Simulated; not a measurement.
**TiGe (F-43m) under several functionals**

Plane-wave DFT with scalar-relativistic PAW potentials. The same structure was relaxed (cell and atoms, symmetry kept) in separate runs at each level. The structure is a made-up candidate, not known to be the stable one. No spin polarisation.

Task: How do the levels LDA, PBE, PBEsol compare?

Result:
```tsv
level	cutoff (eV)	k mesh	V (Å³/atom)	a (Å)	gap (eV)
LDA	420	12×12×12	23.105	5.696	0.10
PBEsol	420	10×10×10	23.908	5.762	0.15
PBE	420	10×10×10	24.975	5.846	0.25
```

The usual order of volumes, LDA < PBEsol < PBE, holds here (23.105, 23.908, 24.975 Å³/atom). As a rule LDA overbinds; PBEsol, built on the gradient expansion of slowly varying densities, lies between LDA and PBE; PBE's stronger gradient term for exchange weakens bonds. Each gap belongs to its own cell, so it mixes the functional's effect with that of the volume; gaps are the least found on the k mesh or on a band path.

Wall times with 2 atoms in the input: PBEsol cell relaxation, 6.4 s; LDA cell relaxation, 18 s; PBE cell relaxation, 19 s. They ran on one thread (processor not recorded). This isn't a like-for-like benchmark. The program was a development build.
